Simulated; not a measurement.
input.yaml

```yaml
crystal:
  lattice:
    - [2.9549326843, 0.0, 0.0]
    - [-1.4774663422, 2.5590467711, 0.0]
    - [0.0, 0.0, 9.7522680456]
  atoms:
    - { symbol: Ag, position: [0.3333333333, 0.6666666667, 0.25] }
    - { symbol: Ag, position: [0.6666666667, 0.3333333333, 0.75] }
    - { symbol: Ag, position: [1.0, 0.0, 0.0] }
    - { symbol: Ag, position: [1.0, 0.0, 0.5] }
hamiltonian:
  xc: revpbe
  pseudopotentials:
    kind: paw
    paw:
      Ag: "pseudopotentials/Ag.paw"
basis:
  ecutwfc: 420
  fft_grid_basis: typed
kpoints:
  mp_grid: { grid: [16, 16, 5], shift: [0, 0, 0] }
magnetization:
  spin_polarized: false
scf:
  occupations: { method: fermi_dirac, width: 0.1 }
```

and its output:

```
Engine: dft, x86_64-unknown-linux-gnu
Pseudopotentials: kind: paw
Pseudopotential: Ag, paw, valence charge 19, recommended cutoff 420 eV (normal) 
Functional definition: revPBE
  parameter kappa = 1.245
  parameter beta = 0.06672455060314922
  exchange = pbe_x(kappa = kappa, mu = beta*pi^2/3)
  correlation = pbe_c(beta = beta)
Crystal: 4 atoms, lattice volume = 73.745 Å³
Basis set: ecut = 420 eV, 1389 PW (Γ)
Bands: 43, of which v1, the nominal top of the filled ones, is band 38 counted from 1 (37 counted from 0)
Symmetry: 24 space group operations
Space group: P63/mmc (ITA 194), of the structure as read, at distance tolerance 4.2e-5 Å
k-points: 90 of 1280
Non-local potential: Ag, projectors of the file, l = 0: 3, l = 1: 2, l = 2: 2, l = 3: 1
PAW form: soft (Blöchl's): semilocal exchange-correlation on the pseudo side does not see the compensation charge
PAW frozen core: Ag, regenerated for the run's functional, and the local potential with it (the file was generated under x = pbe(κ = 0.804, μ = 0.2195149727645171), c = pbe(β = 0.06672455060314922))
PAW one-centre angular grid: Ag, 590 points (default); XC on 64 Gauss nodes
Initial density: superposition of atomic densities (neutral atoms: chi_scale 0, normalization atom), corrected by the library's trained network
Initial wavefunctions: pseudopotential atomic-orbital guess
Functional: x = revpbe(κ = 1.245, μ = 0.2195149727645171), c = pbe(β = 0.06672455060314922)
SCF iter   1: F=—  HF=-30384.966203 eV  |F-HF|=—  |Δ(HF+E_count)|=         —  Δρ=3.90e-3  dr2=1.02e-2  ethr=1.77e-3  ⟨swp⟩=5.0  Hψ=11638  notcnv=0
SCF iter   2: F=—  HF=-30384.965390 eV  |F-HF|=—  |Δ(HF+E_count)|=   8.13e-4  Δρ=1.29e-3  dr2=8.77e-4  ethr=1.34e-5  ⟨swp⟩=2.1  Hψ=6361  notcnv=0
SCF iter   3: F=—  HF=-30384.965400 eV  |F-HF|=—  |Δ(HF+E_count)|=   9.61e-6  Δρ=5.34e-4  dr2=1.03e-4  ethr=1.15e-6  ⟨swp⟩=2.2  Hψ=5138  notcnv=0
SCF iter   4: F=—  HF=-30384.965442 eV  |F-HF|=—  |Δ(HF+E_count)|=   4.28e-5  Δρ=7.54e-5  dr2=2.83e-6  ethr=1.36e-7  ⟨swp⟩=2.1  Hψ=5993  notcnv=0
SCF iter   5: F=—  HF=-30384.965435 eV  |F-HF|=—  |Δ(HF+E_count)|=   6.81e-6  Δρ=2.09e-5  dr2=4.50e-7  ethr=3.72e-9  ⟨swp⟩=2.0  Hψ=6939  notcnv=0
SCF iter   6: F=-30384.965435 eV  HF=-30384.965435 eV  |F-HF|=3.32e-8  |Δ(HF+E_count)|=   6.14e-8  Δρ=8.69e-6  dr2=5.04e-8  ethr=1.32e-10  ⟨swp⟩=2.9  Hψ=8530  notcnv=0
SCF 1 converged in 6 iterations: F = -30384.965435 eV  dr2 = 5.04e-8
SCF converged after 6 iterations
Free energy (F): -30384.965435 eV
Harris-Foulkes:  -30384.965435 eV  (|F-HF|=3.32e-8)
Internal energy: -30384.927168 eV  (E = F + TS)
E sigma→0 (E₀):  -30384.946302 eV
Entropy (-TS):   -0.038268 eV (-9.567 meV/atom)
Fermi energy:    15.764167 eV
--- Per-component energies (eV) ---
  E_band       = -1042.335338
  E_kinetic    = 2106.966201
  E_local      = -9262.377502  (includes V_loc(G=0)·N_el)
  E_nonlocal   = 318.109512
  E_hartree    = 4189.193479
  E_xc         = -738.753572
  E_vxc        = -937.285639  (∫ρ·V_xc dr)
  E_paw        = -15631.324079  (= ΣΔE_a)
  E_vpaw       = -1646.133674  (= ΣTr[D̂ρ^β])
  E_aug_tail   = 0.001306  (compensation charges beyond the density's cutoff)
  E_ewald      = -11366.424675
  E_core_change = -0.317837  (= ΣΔE_core)
  E_smearing   = -0.038268  (= −TS)
  E_closure    = -0.000000  (closes the sum)
  Σ components = -30384.965435   (vs F -30384.965435, Δ=0.00e0)
```

Time and hardware: the run behind this (4 atoms in its input) took 3.5 s of wall time on 2 threads (processor not recorded). The program was a development build.
